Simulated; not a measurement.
Theory: DFT PBE, scalar-relativistic, plane waves, PAW. The final run on the 12-atom cell used 420 eV, a Γ-centred 12×12×4 mesh, 0.10 eV smearing and no spin polarisation.

Energies over the elements count from the elements' standard structures at the same level (N₂ as a molecule), with no fitted energy shifts.

Problem. Find a candidate trigonal metal made of N, Ti and W, with a formation energy near −1.41 eV/atom and about 10 Å³ per atom, in a cell of 12 atoms. Its symmetry should be P-3m1 (No. 164).

Solution. Ti5WN6, space group P-3m1 (No. 164). Around Ti on a site of symmetry 3m lie 6 N at 2.10–2.14 Å, 9 Ti at 2.98–3.00 Å and 3 W at 3.11 Å; Ti on a second site of symmetry 3m has 6 N at 2.12–2.13 Å; W has 6 N at 2.18 Å, 6 W at 3.00 Å and 6 Ti at 3.11 Å; N on its first site has 3 Ti at 2.14 Å and 3 W at 2.18 Å; 3 more sites not described.

```cif
data_structure
_symmetry_space_group_name_H-M 'P-3m1'
_symmetry_Int_Tables_number 164
_cell_length_a 2.9971
_cell_length_b 2.9971
_cell_length_c 14.9318
_cell_angle_alpha 90.000
_cell_angle_beta 90.000
_cell_angle_gamma 120.000
_cell_volume 116.16
loop_
_atom_site_label
_atom_site_type_symbol
_atom_site_symmetry_multiplicity
_atom_site_Wyckoff_symbol
_atom_site_fract_x
_atom_site_fract_y
_atom_site_fract_z
_atom_site_occupancy
Ti1 Ti 2 d 0.66667 0.33333 0.67302 1
Ti2 Ti 2 d 0.66667 0.33333 0.16458 1
Ti3 Ti 1 a 0.00000 0.00000 0.00000 1
W1 W 1 b 0.00000 0.00000 0.50000 1
N1 N 2 d 0.33333 0.66667 0.58852 1
N2 N 2 c 0.00000 0.00000 0.24754 1
N3 N 2 d 0.33333 0.66667 0.08199 1
```

| Quantity | Value |
| --- | --- |
| Volume per atom | 9.68 Å³ |
| Density | 7.25 g/cm³ |
| Energy over the elements | −1.41 eV/atom |
| Gap on the 12×12×4 mesh of the 12-atom cell | 0 eV (a metal) |

The structure comes from a generated guess, relaxed at this level; another structure or a mixture of phases may lie lower. The answer needn't be unique; the calculation gave this one.

These runs have no spin–orbit coupling, which can matter for W. A structure relaxed within its symmetry needn't be a true minimum.

Wall time of the runs with 12 atoms in the input, where recorded: PBE single point (3 runs), 1.3 to 6.1 s each; PBE cell relaxation, 13 s. They ran on 4 threads of Intel Xeon 6975P-C (Granite Rapids). Launch command: `dft run input.yaml --threads 4 --pin off --max-ram 8192MiB --backend cpu --events-out ev --progress --plain --runs-dir out`. This isn't a like-for-like benchmark. The hosts were shared with other jobs. The program was a development build.
